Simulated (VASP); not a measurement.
## VASP 6.6.1 run: K₂S

INCAR

```
EDIFF = 1E-7
ISMEAR = -1
LREAL = .FALSE.
NBANDS = 19
ALGO = Damped
ISIF = 2
IBRION = -1
SIGMA = 0.02
LASPH = .TRUE.
NSW = 0
NELM = 88
ENCUT = 520
TIME = 2
LWAVE = .FALSE.
LCHARG = .FALSE.
GGA = PE
PREC = Accurate
```

KPOINTS

```
KPOINTS created by Atomic Simulation Environment
0
Gamma
6 6 6
0 0 0
```

POSCAR

```
S  K
 1.0000000000000000
     0.0000000000000000    3.6657292831000001    3.7304555175999998
     3.6657292831000001    0.0000000000000000    3.7304555175999998
     3.6657292831000001    3.6657292831000001    0.0000000000000000
 S   K
   1   2
Cartesian
  0.0000000000000000  0.0000000000000000  0.0000000000000000
  1.8328646415500001  1.8328646415500001  1.8652277587999997
  5.4985939246500015  5.4985939246500015  5.5956832764000000
```

The recommended PBE PAW datasets give the neutral cell 24 valence electrons.

Command

```
mpirun -np 1 vasp_std
```

OSZICAR

```
N       E                     dE             d eps       ncg     rms           ort
DAV:   1     0.265596312329E+03    0.26560E+03   -0.10489E+04   570   0.115E+03
DAV:   2     0.381346027427E+02   -0.22746E+03   -0.21792E+03   570   0.361E+02
DAV:   3     0.299177863885E+00   -0.37835E+02   -0.37175E+02   570   0.136E+02
DAV:   4    -0.798690241009E+01   -0.82861E+01   -0.82096E+01   570   0.656E+01
DAV:   5    -0.100870158101E+02   -0.21001E+01   -0.20873E+01   570   0.262E+01
SDA:   6    -0.727520739228E+01    0.28118E+01   -0.13940E+02   570   0.697E+01   0.000E+00
DMP:   7     0.103327880971E+02    0.17608E+02   -0.15516E+03   570   0.776E+02  -0.252E+02
DMP:   8     0.101398717928E+03    0.91066E+02   -0.94060E+03   570   0.470E+03  -0.111E+03
DMP:   9     0.357863733680E+03    0.25647E+03   -0.18862E+04   570   0.943E+03  -0.271E+03
DMP:  10     0.309237476386E+03   -0.48626E+02   -0.28787E+04   570   0.144E+04  -0.488E+03
...
DMP:  80     0.237211706166E+03   -0.86382E+02   -0.15030E+04   570   0.752E+03  -0.486E+03
DMP:  81     0.323821045022E+03    0.86609E+02   -0.10928E+04   570   0.546E+03  -0.324E+03
DMP:  82     0.236282594990E+03   -0.87538E+02   -0.15241E+04   570   0.762E+03  -0.489E+03
DMP:  83     0.326001457518E+03    0.89719E+02   -0.11465E+04   570   0.573E+03  -0.343E+03
DMP:  84     0.237174011473E+03   -0.88827E+02   -0.15021E+04   570   0.751E+03  -0.479E+03
DMP:  85     0.325799512326E+03    0.88626E+02   -0.11128E+04   570   0.556E+03  -0.332E+03
DMP:  86     0.235773593560E+03   -0.90026E+02   -0.14984E+04   570   0.749E+03  -0.478E+03
DMP:  87     0.326262939854E+03    0.90489E+02   -0.11448E+04   570   0.572E+03  -0.345E+03
DMP:  88     0.236367650303E+03   -0.89895E+02   -0.15050E+04   570   0.752E+03  -0.477E+03
   1 F= 0.23636765E+03 E0= 0.23636991E+03  d E =-.451136E-02
```

Standard output (part)

```
POSCAR found type information on POSCAR S K
 POSCAR found :  2 types and       3 ions
 LDA part: xc-table for (Slater+PW92), standard interpolation
 POSCAR, INCAR and KPOINTS ok, starting setup
 WAVECAR not read
 entering main loop
 final diagonalization occupied
|     The electronic self-consistency was not achieved in the given           |
|     number of steps (NELM). The forces and other quantities evaluated       |
|     might not be reliable so examine the results carefully. If you find     |
|     spurious results, we suggest increasing NELM, if you were close to      |
|     convergence or switching to a different ALGO or adjusting the           |
|     density mixing parameters otherwise.                                    |
```

It didn't converge.

**Question.** What is wrong with this input?

**Answer.** Damping step far too long. It didn't converge.

Cost: the VASP run behind this (3 atoms in its input) lasted 3.2 min of wall time on one MPI rank of Intel Xeon Platinum 8488C. The host was shared, so the time is rough.
